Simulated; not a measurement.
The elements of this relaxed trial crystal are hidden behind letters.

```
lattice vectors (Å)
   3.9406    0.0000    0.0000
   0.0000    3.9406    0.0000
   0.0000    0.0000   11.2854
fractional positions
X 0.0000 0.0000 0.0000
Z 0.5000 0.5000 0.7619
Z 0.5000 0.5000 0.2381
Z 0.0000 0.0000 0.5000
Q 0.5000 0.0000 0.8940
Q 0.0000 0.5000 0.1060
Q 0.5000 0.0000 0.3690
Q 0.0000 0.5000 0.6310
```

Method: DFT PBE, scalar-relativistic, plane waves, PAW. Plane waves to 420 eV, an 8×8×4 mesh through Γ for the 8-atom cell and 0.02 eV Gaussian smearing; no spin polarisation.

```
Space group                              : P-4m2 (No. 115)
Conventional cell                        : a = 3.941 Å, c = 11.285 Å
Volume per atom                          : 21.91 Å³
Density                                  : 4.94 g/cm³
Formation energy                         : −0.710 eV/atom
Gap on the 8×8×4 mesh of the 8-atom cell : 1.63 eV
```

Energies are uncorrected and count from the elements' standard states at the same level.

Task: X is an s-block element of period 2, Z is a d-block element of period 4 and Q is a p-block element of period 4. Which elements are they?

Result: X = Be, Z = Zn, Q = Se, so the formula is BeZn3Se4. Density times volume gives a mean mass of 4.94 × 21.91/1.6605 = 65.2 u per atom, and this set has 65.1 u. Be is surrounded by 4 Se at 2.31 Å; Zn on a site of symmetry 2mm is surrounded by 4 Se at 2.46–2.47 Å; Se on its first site is surrounded by 2 Be at 2.31 Å and 2 Zn at 2.47 Å; 2 more sites not described. Other sets within the hints have nearly the same mass, so mass alone doesn't settle it; this one was computed.

Kohn–Sham gaps at this level usually fall short of measured ones. Symmetry constrained the relaxation, so the result can be a saddle point. Another cell of the same search, in I-42m, lies 13 meV/atom lower, so this cell isn't the stable form at this level.

Run times: 3 of the runs behind this (PBE cell relaxation; inputs of 8 atoms) needed 26 s to 4.1 min of wall time each, on one thread of Intel Xeon at 2.7 GHz. Launch command: `dft run input.yaml --threads 1 --pin off --max-ram 2560MiB --backend cpu --events-out ev --progress --plain --runs-dir out`. The hosts were shared, so the times are rough. The program was a development build.
